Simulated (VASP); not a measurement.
A VASP 6.6.1 single-point calculation on RbCl

INCAR

```
EDIFF = 1E-7
NBANDS = 15
LCHARG = .FALSE.
PREC = Accurate
LREAL = .FALSE.
ISIF = 2
NELM = 120
LWAVE = .FALSE.
LASPH = .FALSE.
ISMEAR = 1
ENCUT = 520
IBRION = -1
NSW = 0
GGA = PE
SIGMA = 0.2
```

KPOINTS

```
KPOINTS created by Atomic Simulation Environment
0
Gamma
6 6 6
0 0 0
```

POSCAR

```
Rb Cl
 1.0000000000000000
     0.0000000000000000    3.3058128186000002    3.2892837545000000
     3.3058128186000002    0.0000000000000000    3.2892837545000000
     3.3058128186000002    3.3058128186000002    0.0000000000000000
 Rb  Cl
   1   1
Cartesian
  0.0000000000000000  0.0000000000000000  0.0000000000000000
  3.3058128185999998  3.3058128185999998  3.2892837545000000
```

The recommended PBE PAW datasets give the neutral cell 16 valence electrons.

Command

```
mpirun -np 1 vasp_std
```

OSZICAR

```
N       E                     dE             d eps       ncg     rms          rms(c)
DAV:   1     0.814835522155E+02    0.81484E+02   -0.69085E+03   900   0.927E+02
DAV:   2    -0.113137795000E+01   -0.82615E+02   -0.74853E+02  1245   0.169E+02
DAV:   3    -0.684053881568E+01   -0.57092E+01   -0.56940E+01  1216   0.450E+01
DAV:   4    -0.701586918548E+01   -0.17533E+00   -0.17529E+00  1305   0.733E+00
DAV:   5    -0.701712967147E+01   -0.12605E-02   -0.12604E-02  1265   0.626E-01    0.313E+00
DAV:   6    -0.666192228881E+01    0.35521E+00   -0.49097E-01  1124   0.344E+00    0.239E+00
DAV:   7    -0.664014434280E+01    0.21778E-01   -0.11999E-01  1187   0.183E+00    0.143E+00
DAV:   8    -0.665418972403E+01   -0.14045E-01   -0.17106E-02  1134   0.807E-01    0.174E-01
DAV:   9    -0.665526062884E+01   -0.10709E-02   -0.14260E-03  1152   0.202E-01    0.101E-01
DAV:  10    -0.665587262674E+01   -0.61200E-03   -0.53887E-04   970   0.146E-01    0.153E-02
DAV:  11    -0.665588792038E+01   -0.15294E-04   -0.23805E-05  1166   0.314E-02    0.105E-02
DAV:  12    -0.665589473529E+01   -0.68149E-05   -0.13023E-05   977   0.216E-02    0.338E-03
DAV:  13    -0.665589478746E+01   -0.52163E-07   -0.22479E-07  1221   0.317E-03
   1 F= -.66558948E+01 E0= -.66658072E+01  d E =0.297371E-01
```

From OUTCAR

```
k-points           NKPTS =     30   k-points in BZ     NKDIM =     30   number of bands    NBANDS=     15

   NELECT =      16.0000    total number of electrons

   dimension x,y,z NGX =    36 NGY =   36 NGZ =   36
   dimension x,y,z NGXF=    72 NGYF=   72 NGZF=   72

  energy-cutoff  :      520.00
  volume of cell :       71.89
      direct lattice vectors                 reciprocal lattice vectors
     0.000000000  3.305812819  3.289283754    -0.151248733  0.151248733  0.152008777
     3.305812819  0.000000000  3.289283754     0.151248733 -0.151248733  0.152008777
     3.305812819  3.305812819  0.000000000     0.151248733  0.151248733 -0.152008777

 k-points in reciprocal lattice and weights: KPOINTS created by Atomic Simulation Env
   0.00000000  0.00000000  0.00000000       0.005
   0.16666667  0.00000000  0.00000000       0.037
   0.33333333  0.00000000  0.00000000       0.037
   0.50000000  0.00000000  0.00000000       0.019
   0.16666667  0.16666667  0.00000000       0.009
   0.33333333  0.16666667  0.00000000       0.037
   0.50000000  0.16666667  0.00000000       0.037
  -0.33333333  0.16666667  0.00000000       0.037
   ...

 E-fermi :  -1.8994

 k-point     1 :       0.0000    0.0000    0.0000
  band No.  band energies     occupation
      1     -25.8510      2.00000
      2     -13.9097      2.00000
      3      -9.9008      2.00000
      4      -9.8999      2.00000
      5      -9.8999      2.00000
      6      -1.9196      1.16938
      7      -1.9196      1.16938
      8      -1.9156      1.13622
      9       3.0568      0.00000
     10       6.0664      0.00000
     11       6.0664      0.00000
     12       6.0974      0.00000
     13       7.0405      0.00000
     14       7.0681      0.00000
     15      10.1680      0.00000

 k-point     2 :       0.1667    0.0000    0.0000
  band No.  band energies     occupation
      1     -25.8472      2.00000
      2     -13.9247      2.00000
      3      -9.9033      2.00000
      4      -9.9032      2.00000
      5      -9.8940      2.00000
      6      -2.1698      2.06675
      7      -2.0061      1.77585
      8      -2.0050      1.76980
      9       3.6712      0.00000
     10       5.9043      0.00000
     11       6.4092      0.00000
     12       6.4277      0.00000
     13       7.4395      0.00000
     14       7.4704      0.00000
     15      11.2169      0.00000

 k-point     3 :       0.3333    0.0000    0.0000
  band No.  band energies     occupation
      1     -25.8395      2.00000
      2     -13.9544      2.00000
      3      -9.9101      2.00000
      4      -9.9086      2.00000
      5      -9.8821      2.00000
      6      -2.5863      2.00001
      7      -2.1714      2.06626
      8      -2.1698      2.06674
      9       5.0009      0.00000
     10       5.8885      0.00000
     11       7.3533      0.00000
     12       7.3665      0.00000
     13       8.4528      0.00000
     14       8.4921      0.00000
     15      10.8764      0.00000

 ...

  Total        0.2641602      0.2641602      0.3368207      0.0000000     -0.0000000     -0.0000000
  in kB        5.8869469      5.8869469      7.5062245      0.0000000     -0.0000000     -0.0000000
  external PRESSURE =       6.4267061 kB  Pullay stress =       0.0000000 kB

 POSITION                                       TOTAL-FORCE (eV/Angst)
 -----------------------------------------------------------------------------------
      0.00000      0.00000      0.00000         0.000000     -0.000000      0.000000
      3.30581      3.30581      3.28928        -0.000000      0.000000      0.000000
 -----------------------------------------------------------------------------------
    total drift:                                0.000000      0.000000      0.000000

  FREE ENERGIE OF THE ION-ELECTRON SYSTEM (eV)
  ---------------------------------------------------
  free  energy   TOTEN  =        -6.6558947875 eV

  energy  without entropy=       -6.6856319254  energy(sigma->0) =       -6.66580717
```

It converged. Results: gap between bands v and c on the k mesh 4.97 eV; least direct gap on the k mesh 4.97 eV; pressure 0.6 GPa. Band v is the last that the valence electrons fill when counted band by band, and c is the next.

On sound settings PBE gives a gap of 4.97 eV on its mesh and a pressure of 0.7 GPa for the intended cell.

The run took about 22 s on one core of a shared host (Intel Xeon Platinum 8488C) and held 0.2 GiB at most.
